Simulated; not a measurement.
input.yaml

```yaml
crystal:
  lattice:
    - [1.4275397289, -4.1262654364, 0.0224758144]
    - [1.4275397289, 4.1262654364, 0.0224758144]
    - [-0.0671161623, 0.0, 3.5677685737]
  atoms:
    - { symbol: Ga, position: [0.8674099441, 0.1325900559, 0.25] }
    - { symbol: Ga, position: [0.1325900559, 0.8674099441, 0.75] }
hamiltonian:
  xc: blyp
  pseudopotentials:
    kind: paw
    paw:
      Ga: "pseudopotentials/Ga.paw"
basis:
  ecutwfc: 420
  fft_grid_basis: typed
kpoints:
  mp_grid: { grid: [13, 13, 10], shift: [0, 0, 0] }
magnetization:
  spin_polarized: false
scf:
  occupations: { method: fermi_dirac, width: 0.1 }
  lower_state_search: "off"
output:
  stress: true
```

Terminal output

```
Engine: dft, aarch64-unknown-linux-gnu
Pseudopotentials: kind: paw
Pseudopotential: Ga, paw, valence charge 13, recommended cutoff 420 eV (normal) 
Functional definition: BLYP
  parameter beta = 0.0042
  parameter a = 0.04918
  parameter b = 0.132
  parameter c = 0.2533
  parameter d = 0.349
  exchange = b88_x(beta = beta)
  correlation = lyp_c(a = a, b = b, c = c, d = d)
Crystal: 2 atoms, lattice volume = 42.044 Å³
Basis set: ecut = 420 eV, 819 PW (Γ), exchange–correlation on 60×60×48 points (8 copies of the dense FFT grid, shifted against one another)
Bands: 17, of which v1, the nominal top of the filled ones, is band 13 counted from 1 (12 counted from 0)
Symmetry: 4 space group operations
Space group: C2/c (ITA 15), of the structure as read, at distance tolerance 3.5e-5 Å
k-points: 462 of 1690
Non-local potential: Ga, projectors of the file, l = 0: 2, l = 1: 2, l = 2: 3, l = 3: 1
PAW form: soft (Blöchl's): semilocal exchange-correlation on the pseudo side does not see the compensation charge
PAW frozen core: Ga, regenerated for the run's functional, and the local potential with it (the file was generated under x = pbe(κ = 0.804, μ = 0.2195149727645171), c = pbe(β = 0.06672455060314922))
PAW one-centre angular grid: Ga, 590 points (default); XC on 64 Gauss nodes
Initial density: superposition of atomic densities (neutral atoms: chi_scale 0, normalization atom), corrected by the library's trained network
Initial wavefunctions: pseudopotential atomic-orbital guess
Functional: x = b88, c = lyp
SCF iter   1: F=—  HF=-7585.624583 eV  |F-HF|=—  |Δ(HF+E_count)|=         —  Δρ=8.41e-3  dr2=1.96e-2  ethr=1.77e-3  ⟨swp⟩=5.2  Hψ=36305  notcnv=0
SCF iter   2: F=—  HF=-7585.621334 eV  |F-HF|=—  |Δ(HF+E_count)|=   3.25e-3  Δρ=5.14e-3  dr2=9.29e-3  ethr=7.55e-5  ⟨swp⟩=1.0  Hψ=11559  notcnv=0
SCF iter   3: F=—  HF=-7585.620049 eV  |F-HF|=—  |Δ(HF+E_count)|=   1.28e-3  Δρ=7.83e-4  dr2=3.33e-4  ethr=3.57e-5  ⟨swp⟩=2.1  Hψ=8837  notcnv=0
SCF iter   4: F=—  HF=-7585.620013 eV  |F-HF|=—  |Δ(HF+E_count)|=   3.56e-5  Δρ=6.24e-4  dr2=1.23e-4  ethr=1.28e-6  ⟨swp⟩=2.0  Hψ=12982  notcnv=0
SCF iter   5: F=—  HF=-7585.620042 eV  |F-HF|=—  |Δ(HF+E_count)|=   2.92e-5  Δρ=1.82e-4  dr2=1.04e-5  ethr=4.73e-7  ⟨swp⟩=2.0  Hψ=13877  notcnv=0
SCF iter   6: F=—  HF=-7585.620049 eV  |F-HF|=—  |Δ(HF+E_count)|=   6.32e-6  Δρ=5.75e-5  dr2=1.60e-6  ethr=4.01e-8  ⟨swp⟩=2.0  Hψ=13809  notcnv=0
SCF iter   7: F=—  HF=-7585.620050 eV  |F-HF|=—  |Δ(HF+E_count)|=   1.66e-6  Δρ=1.70e-5  dr2=1.07e-7  ethr=6.16e-9  ⟨swp⟩=2.0  Hψ=9298  notcnv=0
SCF iter   8: F=-7585.620051 eV  HF=-7585.620051 eV  |F-HF|=2.34e-9  |Δ(HF+E_count)|=   7.86e-8  Δρ=4.40e-6  dr2=7.42e-9  ethr=3.85e-10  ⟨swp⟩=4.0  Hψ=27766  notcnv=0
SCF 1 converged in 8 iterations: F = -7585.620051 eV  dr2 = 7.42e-9
SCF converged after 8 iterations
Free energy (F): -7585.620051 eV
Harris-Foulkes:  -7585.620051 eV  (|F-HF|=2.34e-9)
Internal energy: -7585.591636 eV  (E = F + TS)
E sigma→0 (E₀):  -7585.605843 eV
Entropy (-TS):   -0.028415 eV (-14.207 meV/atom)
Fermi energy:    8.717189 eV
--- Per-component energies (eV) ---
  E_band       = -97.510539
  E_kinetic    = 229.525417
  E_local      = -3759.651851  (includes V_loc(G=0)·N_el)
  E_nonlocal   = 833.647695
  E_hartree    = 1758.888571
  E_xc         = -136.713667
  E_vxc        = -112.992148  (∫ρ·V_xc dr)
  E_paw        = -3990.957218  (= ΣΔE_a)
  E_vpaw       = -805.812149  (= ΣTr[D̂ρ^β])
  E_aug_tail   = -0.000246  (compensation charges beyond the density's cutoff)
  E_ewald      = -2520.362610
  E_core_change = 0.032272  (= ΣΔE_core)
  E_smearing   = -0.028415  (= −TS)
  E_closure    = -0.000000  (closes the sum)
  Σ components = -7585.620051   (vs F -7585.620051, Δ=0.00e0)
--- Stress (GPa, compression-positive) ---
        1.567634       0.000000       0.025858
        0.000000       1.092276      -0.000000
        0.025858      -0.000000       1.002691
  P = ⅓ Tr σ = 1.2209 GPa (12.209 kbar)
```

Run time: the BLYP equation of state behind this (2 atoms in its input) needed 8.3 s (wall time) on 2 threads (processor not recorded). The program was a development build.
